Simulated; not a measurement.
Level of theory: DFT, r²SCAN, scalar-relativistic, no spin polarisation; plane waves to 500 eV with PAW datasets, Γ-centred 6×6×6 mesh, 0.05 eV Gaussian smearing; PAW files: the program's generated set soft_2.

The calculation on XP, where X is one element, gave:

```yaml
Space_group: F-43m (No. 216)
Conventional_cell: a = 6.633 Å, b = 6.633 Å, c = 6.633 Å, α = 90.00°, β = 90.00°, γ = 90.00°
Volume: 36.48 Å³/atom
Band_gap: 1.74 eV
Smallest_direct_gap: 1.74 eV
Bader_charges: X 1.70; P -1.70 e
f_electrons_orthogonalised_atomic_orbitals: X 0.17
Formation_energy_from_the_elements_0_K_uncorrected: -1.33 eV/atom
Bulk_modulus_Birch–Murnaghan: 48 GPa
Pressure_derivative_B0′: 3.6
Shear_modulus_Hill: 5.6 GPa
Young's_modulus: 16.1 GPa
Poisson's_ratio: 0.44
Elastically_stable: yes
```

Sites: X on 4a, P on 4d.

**Question.** Which element is X?
A. Pr
B. Cs
C. La
D. Ba

**Answer.** C. X is La, so the compound is LaP.

The start was a prototype's sites filled with these elements. The Crystallography Open Database lists the compound in space group Fm-3m (rock salt), so this is a trial structure.

Semilocal functionals underestimate band gaps, commonly by a third or more. No spin–orbit coupling, a notable omission for heavy elements.

Wall times with 2 atoms in the input, where recorded: r2SCAN single point (6 runs), 2.6 to 17 s each; r2SCAN elastic-constant run, 57 s. They ran on 2 threads of Arm Neoverse V2. Each time covers all that its run computed. The hosts were shared with other jobs. The program was a development build.
